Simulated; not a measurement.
MgCd₃Se₃: rattling a relaxed structure

The cell was found from a structure generator's guess, not taken from experiment.

Level of theory: DFT PBE, scalar-relativistic, plane waves, PAW. Settings: cutoff 420 eV, Γ-centred mesh 6×6×6 on the computed 7-atom cell, Gaussian smearing of 0.02 eV; no spin polarisation.

The cell below (7 atoms, space group R3m (No. 160)) is relaxed within its symmetry.

```cif
data_structure
_symmetry_space_group_name_H-M 'P 1'
_symmetry_Int_Tables_number 1
_cell_length_a 5.6898
_cell_length_b 5.6898
_cell_length_c 5.6898
_cell_angle_alpha 90.212
_cell_angle_beta 90.212
_cell_angle_gamma 90.212
_cell_volume 184.19
loop_
_atom_site_label
_atom_site_type_symbol
_atom_site_fract_x
_atom_site_fract_y
_atom_site_fract_z
_atom_site_occupancy
Mg1 Mg 0.99638 0.99638 0.99638 1
Cd1 Cd 0.61706 0.61706 0.25679 1
Cd2 Cd 0.61706 0.25679 0.61706 1
Cd3 Cd 0.25679 0.61706 0.61706 1
Se1 Se 0.44298 0.93462 0.93462 1
Se2 Se 0.93462 0.93462 0.44298 1
Se3 Se 0.93462 0.44298 0.93462 1
```

For the test it was strained at random (σ = 1.5 % a component), the atoms were moved at random (σ = 0.10 Å), and all was relaxed again on a coarse 3×3×3 mesh (in the run’s order of axes) with 0.10 eV smearing, with no symmetry imposed.

Problem. Does it come back?

Solution. It returns, within 1 meV/atom of the unmoved cell on that mesh and with the same symmetry when read at 0.1 Å (P1 at 0.01 Å, so small strains and shifts remain). No instability shows in this cell; modes of other wave vectors, which need another repeat, aren't tested.

Wall-clock times with 7 atoms in the input, where recorded: PBE single point, 5.9 s; PBE cell relaxation (2 runs), 2.4 to 4.4 min each. They ran on one thread of Intel Xeon Platinum 8259CL (Skylake/Cascade Lake). Launch command: `dft run input.yaml --threads 1 --pin off --max-ram 2560MiB --backend cpu --events-out ev --progress --plain --runs-dir out`. The times give a sense of scale, and aren't a controlled comparison. The hosts were shared, and the program was a development build.
